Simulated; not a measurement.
Is this La3YO6 structure a true minimum?

It was reached by relaxing an invented guess, and it needn't be the stable form of this composition.

The calculation used DFT PBE, scalar-relativistic, plane waves, PAW. Settings: cutoff 420 eV, Γ-centred mesh 6×6×6 on the computed 10-atom cell, Gaussian smearing of 0.02 eV; no spin polarisation.

The cell below (10 atoms, space group R3 (No. 146)) is relaxed within its symmetry.

```
La Y O
1.0
     3.06957    1.77222    5.20571
    -3.06957    1.77222    5.20571
     0.00000   -3.54444    5.20571
La Y O
3 1 6
Cartesian
  0.0000 0.0000 5.6522
  0.0000 0.0000 2.1466
  0.0000 0.0000 9.9122
  0.0000 0.0000 13.3566
  1.2504 1.9011 9.1141
  2.1743 -0.2989 6.5586
  -0.8283 2.0325 6.5586
  1.0212 -2.0335 9.1141
  -2.2716 0.1324 9.1141
  -1.3460 -1.7335 6.5586
```

For the test it was strained at random (σ = 1.5 % a component), the atoms were moved at random (σ = 0.15 Å), and all was relaxed again on a coarse 4×4×4 mesh (in the run’s order of axes) with 0.10 eV smearing, with no symmetry imposed.

Q: What happens?

A: It returns, within 1 meV/atom of the unmoved cell on that mesh and with the same symmetry when read at 0.1 Å (P1 at 0.01 Å, so small strains and shifts remain). So it is stable against the distortions that fit this cell and that this random move excites. Modes that don't fit the cell aren't tested.

Wall-clock times with 10 atoms in the input, where recorded: PBE single point, 1.7 s; PBE cell relaxation (2 runs), 21 to 30 s each. They ran on 4 threads of Intel Xeon 6975P-C (Granite Rapids). Launch command: `dft run input.yaml --threads 4 --pin off --max-ram 8192MiB --backend cpu --events-out ev --progress --plain --runs-dir out`. Each time covers all that its run computed. The hosts were shared, and the program was a development build.
